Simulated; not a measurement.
input.yaml

```yaml
crystal:
  lattice:
    - [-1.6016412095, 1.6016412095, 1.6016412095]
    - [1.6016412095, -1.6016412095, 1.6016412095]
    - [1.6016412095, 1.6016412095, -1.6016412095]
  atoms:
    - { symbol: Mo, position: [0.0, 0.0, 0.0] }
hamiltonian:
  xc: blyp
  pseudopotentials:
    kind: paw_fr
    paw:
      Mo: "pseudopotentials/Mo.paw"
basis:
  ecutwfc: 420
  fft_grid_basis: typed
kpoints:
  mp_grid: { grid: [14, 14, 14], shift: [0, 0, 0] }
magnetization:
  noncollinear: true
  spin_orbit: true
scf:
  occupations: { method: fermi_dirac, width: 0.1 }
```

and its output:

```
Engine: dft, x86_64-unknown-linux-gnu
Pseudopotentials: kind: paw_fr
Pseudopotential: Mo, paw_fr, valence charge 14, recommended cutoff 420 eV (normal) 
Functional definition: BLYP
  parameter beta = 0.0042
  parameter a = 0.04918
  parameter b = 0.132
  parameter c = 0.2533
  parameter d = 0.349
  exchange = b88_x(beta = beta)
  correlation = lyp_c(a = a, b = b, c = c, d = d)
non-collinear run that drives no moment, with spin-orbit: no starting moment large enough to seed its density (crystal.atoms[].spin), no starting occupations that ask for one, no magnetisation constraint and no magnetic field, so the semilocal B_xc is pinned to zero
Crystal: 1 atoms, lattice volume = 16.434 Å³
Basis set: ecut = 420 eV, 321 PW (Γ), exchange–correlation on 40×40×40 points (8 copies of the dense FFT grid, shifted against one another)
Bands: 22, of which v1, the nominal top of the filled ones, is band 14 counted from 1 (13 counted from 0)
Symmetry: 48 space group operations + 48 with time reversal
Magnetic group: BNS 229.141 (UNI 1643), of the structure as read, at distance tolerance 2.5e-5 Å
k-points: 104 of 2744
Projection manifold: j_resolved (fully-relativistic pseudo-atomic orbitals)
Non-local potential: Mo, projectors of the file, l = 0: 3, l = 1: 4, l = 2: 4, l = 3: 2
PAW form: soft (Blöchl's): semilocal exchange-correlation on the pseudo side does not see the compensation charge
PAW frozen core: Mo, regenerated for the run's functional, and the local potential with it (the file was generated under x = pbe(κ = 0.804, μ = 0.2195149727645171), c = pbe(β = 0.06672455060314922))
PAW one-centre angular grid: Mo, 590 points (default); XC on 64 Gauss nodes
Initial density: superposition of atomic densities (chi_scale 0.1, normalization cell)
Initial wavefunctions: pseudopotential atomic-orbital guess
Functional: x = b88, c = lyp
SCF iter   1: F=—  HF=-4970.794983 eV  |F-HF|=—  |Δ(HF+E_count)|=         —  Δρ=9.61e-2  dr2=1.52e0  dr2_m=0.00e0 (ungated)  ethr=3.10e-3  |M|=0.00e0 ∫|m|=0.00e0 μB  |m|>n=0.0e0 m-floor=0.0e0 τ_xc=0.0e0  β_m=0.30  ⟨swp⟩=7.0  Hψ=6165  notcnv=0  defer=6
SCF iter   2: F=—  HF=-4970.355076 eV  |F-HF|=—  |Δ(HF+E_count)|=   4.40e-1  Δρ=4.99e-2  dr2=3.25e-1  dr2_m=0.00e0 (ungated)  ethr=3.10e-3  |M|=0.00e0 ∫|m|=0.00e0 μB  |m|>n=0.0e0 m-floor=0.0e0 τ_xc=0.0e0  β_m=0.42  ⟨swp⟩=2.6  Hψ=2474  notcnv=0  defer=72
SCF iter   3: F=—  HF=-4970.265392 eV  |F-HF|=—  |Δ(HF+E_count)|=   8.97e-2  Δρ=1.54e-2  dr2=1.22e-2  dr2_m=0.00e0 (ungated)  ethr=2.32e-3  |M|=0.00e0 ∫|m|=0.00e0 μB  |m|>n=0.0e0 m-floor=0.0e0 τ_xc=0.0e0  β_m=0.66  ⟨swp⟩=2.4  Hψ=1921  notcnv=0  defer=72
SCF iter   4: F=—  HF=-4970.265016 eV  |F-HF|=—  |Δ(HF+E_count)|=   3.75e-4  Δρ=1.76e-3  dr2=5.25e-4  dr2_m=0.00e0 (ungated)  ethr=8.75e-5  |M|=0.00e0 ∫|m|=0.00e0 μB  |m|>n=0.0e0 m-floor=0.0e0 τ_xc=0.0e0  β_m=0.69  ⟨swp⟩=2.0  Hψ=1966  notcnv=0  defer=72
SCF iter   5: F=—  HF=-4970.264856 eV  |F-HF|=—  |Δ(HF+E_count)|=   1.60e-4  Δρ=1.70e-4  dr2=2.45e-6  dr2_m=0.00e0 (ungated)  ethr=3.75e-6  |M|=0.00e0 ∫|m|=0.00e0 μB  |m|>n=0.0e0 m-floor=0.0e0 τ_xc=0.0e0  β_m=0.85  ⟨swp⟩=2.5  Hψ=1799  notcnv=0  defer=72
SCF iter   6: F=—  HF=-4970.264858 eV  |F-HF|=—  |Δ(HF+E_count)|=   1.59e-6  Δρ=2.75e-5  dr2=1.10e-7  dr2_m=0.00e0 (ungated)  ethr=7.14e-10  |M|=0.00e0 ∫|m|=0.00e0 μB  |m|>n=0.0e0 m-floor=0.0e0 τ_xc=0.0e0  β_m=0.72  ⟨swp⟩=3.0  Hψ=2755  notcnv=0
SCF iter   7: F=-4970.264858 eV  HF=-4970.264858 eV  |F-HF|=5.55e-10  |Δ(HF+E_count)|=   3.66e-8  Δρ=4.58e-6  dr2=2.23e-9  dr2_m=0.00e0 (ungated)  ethr=7.14e-10  |M|=0.00e0 ∫|m|=0.00e0 μB  |m|>n=0.0e0 m-floor=0.0e0 τ_xc=0.0e0  ⟨swp⟩=2.0  Hψ=2291  notcnv=0
SCF 1 converged in 7 iterations: F = -4970.264858 eV  dr2 = 2.23e-9
SCF converged after 7 iterations
Magnetization: |M| = 0.0000 μB,  M = (+0.0000, +0.0000, +0.0000) μB
Absolute magnetization: 0.0000 μB (∫|m|)
  site 0: m = (+0.0000, +0.0000, +0.0000) μB, |m| = 0.0000 μB  (R = 1.14 Å)
Free energy (F): -4970.264858 eV
Harris-Foulkes:  -4970.264858 eV  (|F-HF|=5.55e-10)
Internal energy: -4970.234029 eV  (E = F + TS)
E sigma→0 (E₀):  -4970.249443 eV
Entropy (-TS):   -0.030828 eV (-30.828 meV/atom)
Fermi energy:    20.439728 eV
--- Per-component energies (eV) ---
  E_band       = -63.883486
  E_kinetic    = 440.177802
  E_local      = -823.492160  (includes V_loc(G=0)·N_el)
  E_nonlocal   = 142.615938
  E_hartree    = 272.120134
  E_xc         = -179.841408
  E_vxc        = -224.076426  (∫ρ·V_xc dr)
  E_paw        = -3218.684269  (= ΣΔE_a)
  E_vpaw       = -143.350302  (= ΣTr[D̂ρ^β])
  E_aug_tail   = 0.000030  (compensation charges beyond the density's cutoff)
  E_ewald      = -1603.217929
  E_core_change = 0.087832  (= ΣΔE_core)
  E_smearing   = -0.030828  (= −TS)
  E_closure    = -0.000000  (closes the sum)
  Σ components = -4970.264858   (vs F -4970.264858, Δ=0.00e0)
```

Run time: a run of the calculation behind this took 1.5 s of wall time on 4 threads (processor not recorded). The program was a development build.
